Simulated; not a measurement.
All numbers below come from DFT PBE, scalar-relativistic, plane waves, PAW. All cells share a 420 eV cutoff and Γ-centred k meshes spaced at most about 0.3 Å⁻¹ (about 0.25 or finer for metals, 2π included). No spin polarisation.

Each guess is relaxed in cell and atoms at zero pressure, on a coarse mesh first where it starts far from rest and then on a converged one. The steps can't lower the symmetry of the start, but it can rise. Energies are static (0 K, no zero-point motion).

Two unrelaxed guesses for Si₄NiPt₃:

A. (collinear spin from parallel moments)

```
Si Ni Pt
1.0
     3.47936    2.00881    2.84088
    -3.47936    2.00881    2.84088
     0.00000   -4.01762    2.84088
Si Ni Pt
4 1 3
Direct
  0.36010 0.63990 0.86010
  0.63990 0.86010 0.36010
  0.13990 0.13990 0.13990
  0.86010 0.36010 0.63990
  0.85300 0.85300 0.85300
  0.64700 0.35300 0.14700
  0.35300 0.14700 0.64700
  0.14700 0.64700 0.35300
```

B. (collinear spin from parallel moments)

```
Si Ni Pt
1.0
     3.28606   -3.55410    0.00000
     3.28606    3.55410    0.00000
     0.00000    0.00000    5.10045
Si Ni Pt
4 1 3
Direct
  0.00000 0.00000 0.84230
  0.50000 0.50000 0.84230
  0.00000 0.50000 0.15770
  0.50000 0.00000 0.15770
  0.00000 0.00000 0.34422
  0.50000 0.50000 0.34422
  0.00000 0.50000 0.65578
  0.50000 0.00000 0.65578
```

Problem. Do they relax into the same structure? If not, which is lower?

Solution. No. B ends lower, by 144 meV/atom. A: R3 at 14.9 Å³/atom → R3 at 14.4 Å³/atom; B: Cmm2 at 14.9 Å³/atom → P4mm at 14.1 Å³/atom. Counting Si atoms around Ni and Pt (those within 1.25 times the shortest such distance or 1.15 times the sum of covalent radii; a plus sign parts nearer from farther groups), the end of A has Ni 3+4, Pt 6 and the end of B has Ni 6, Pt 6. End of A. Conventional cell: a = 6.989 Å, c = 8.198 Å. Around Si on a site of symmetry 1 lie 1 Ni at 2.37 Å, 4 Pt at 2.47–2.62 Å, 1 Ni at 2.67 Å and 5 Si at 2.93–3.09 Å; Ni is surrounded by 3 Si at 2.37 Å, 3 Si at 2.67 Å and 1 Si at 2.81 Å; around Pt lie 6 Si at 2.44–2.62 Å; 1 more site not described. End of B. Conventional cell: a = 4.785 Å, c = 4.943 Å. Si on a site of symmetry 4mm has 1 Ni at 2.34 Å, 4 Pt at 2.56 Å, 1 Ni at 2.60 Å and 4 Si at 2.85 Å; Ni is surrounded by 1 Si at 2.34 Å, 5 Si at 2.52–2.60 Å and 4 Pt at 2.93 Å; Pt on a site of symmetry 4mm has 6 Si at 2.42–2.52 Å; 3 more sites not described.

Cells without such a test can be saddle points. Shaken at random and relaxed again, the end of B came back. These runs have no spin–orbit coupling, which can matter for Pt.
